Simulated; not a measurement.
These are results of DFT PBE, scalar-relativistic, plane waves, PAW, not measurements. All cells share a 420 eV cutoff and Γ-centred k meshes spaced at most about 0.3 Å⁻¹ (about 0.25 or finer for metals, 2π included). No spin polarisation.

These are static total energies at zero pressure.

Two relaxed structures of AlIn₂Sb₃:

A.

```yaml
crystal:
  lattice:
    - [4.57816, 0.00000, 0.00000]
    - [-2.28908, 3.96480, 0.00000]
    - [0.00000, 0.00000, 22.65092]
  atoms:
    - { symbol: Al, position: [0.33333, 0.66667, 0.99721] }
    - { symbol: Al, position: [0.33333, 0.66667, 0.66903] }
    - { symbol: In, position: [0.66667, 0.33333, 0.16217] }
    - { symbol: In, position: [0.66667, 0.33333, 0.50572] }
    - { symbol: In, position: [0.66667, 0.33333, 0.83405] }
    - { symbol: In, position: [0.33333, 0.66667, 0.33381] }
    - { symbol: Sb, position: [0.66667, 0.33333, 0.28870] }
    - { symbol: Sb, position: [0.66667, 0.33333, 0.63285] }
    - { symbol: Sb, position: [0.66667, 0.33333, 0.96108] }
    - { symbol: Sb, position: [0.33333, 0.66667, 0.11668] }
    - { symbol: Sb, position: [0.33333, 0.66667, 0.46043] }
    - { symbol: Sb, position: [0.33333, 0.66667, 0.78847] }
```

B.

```yaml
crystal:
  lattice:
    - [5.90232, 0.00000, 0.00000]
    - [0.00000, 9.20344, 0.00000]
    - [0.00000, 0.00000, 3.08309]
  atoms:
    - { symbol: Al, position: [0.00000, 0.50000, 0.43249] }
    - { symbol: In, position: [0.00000, 0.78499, 0.92219] }
    - { symbol: In, position: [0.00000, 0.21501, 0.92219] }
    - { symbol: Sb, position: [0.50000, 0.83544, 0.10304] }
    - { symbol: Sb, position: [0.50000, 0.50000, 0.26705] }
    - { symbol: Sb, position: [0.50000, 0.16456, 0.10304] }
```

Task: Which would you expect to be lower, and how large is the difference?

Result: A is lower, by 210 meV/atom. A has Al and In ordered on wurtzite sites, space group P3m1 (No. 156), 34.3 Å³/atom and no gap on its mesh; B has space group Pmm2 (No. 25), 27.9 Å³/atom and no gap. Counting Sb atoms around Al and In (those within 1.25 times the shortest such distance or 1.15 times the sum of covalent radii, 1.27 where that leaves under three), A has Al 4, In 4 and B has Al 2, In 2. B holds Sb–Sb nets (shortest 3.03 Å); in A the shortest Sb–Sb distance is 4.41 Å. The lower one is the more open, so pressure narrows the difference. Both come from invented guesses. The lowest form computed isn't among them: it has Al and In ordered on zinc blende sites, space group I-4m2 (No. 119), 34.2 Å³/atom and lies 16 meV/atom below the best shown.

Spin–orbit coupling, which can matter for Sb, is left out. The zero gap of P3m1 may come from the functional, which often closes small gaps. Cells relaxed within their symmetry can be saddle points. Some structure types and database cells were kept out of the candidates from the start, so a known form may be missing.
